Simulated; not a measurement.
**ZrRu: reading a single point**

```
CELL_PARAMETERS angstrom
3.16935 0.00000 0.00000
0.00000 3.16935 0.00000
0.00000 0.00000 3.16935
ATOMIC_POSITIONS crystal
Ru 0.50000 0.50000 0.50000
Zr 0.00000 0.00000 0.00000
```

Method: PBE, no spin polarisation; PAW, plane waves to 420 eV, 8×8×8 Γ-centred mesh, methfessel-paxton occupations (width 0.0337 eV), atoms fixed.

Q: Describe some of the short contacts.

A: Ru–Zr at 2.74 Å: least valence density 0.33 e/Å³ and ELF 0.20 there. Ru–Ru at 3.17 Å: least valence density 0.26 e/Å³ and ELF 0.45 there. Zr–Zr at 3.17 Å: least valence density 0.19 e/Å³ and ELF 0.19 there. Both are smooth PAW fields, read partly inside the augmentation spheres.

Q: What happens at the Fermi level?

A: It is a metal, with about 0.58 states/eV a cell as the mean within 0.25 eV of the Fermi level, mostly Zr d (46 %) and Ru d (41 %).

Q: Are the atoms at rest?

A: The forces vanish by the symmetry of the sites.

Q: Is it stable against the elements?

A: -0.56 eV an atom against the elements' usual phases (free molecules for gases, crystals otherwise, with no correction for O₂ or N₂), so it is bound against them; other compounds may still compete. Relaxing would lower it.

Q: How is the charge shared?

A: Bader charges in e: Zr +1.36, Ru -1.36. In the mean Zr gives up most and Ru takes most.

Q: Is the cell too large or too small?

A: The pressure is 20.2 GPa (compression positive), so with the atoms held at these fractions the cell would first expand.

Origin: a known structure type with other elements, at an estimated volume, so it need not be a known compound. Caveats: atoms or cell far from equilibrium.

The run behind this (2 atoms in its input) took 8.2 s of wall time on one thread (processor not recorded). The program was a development build.
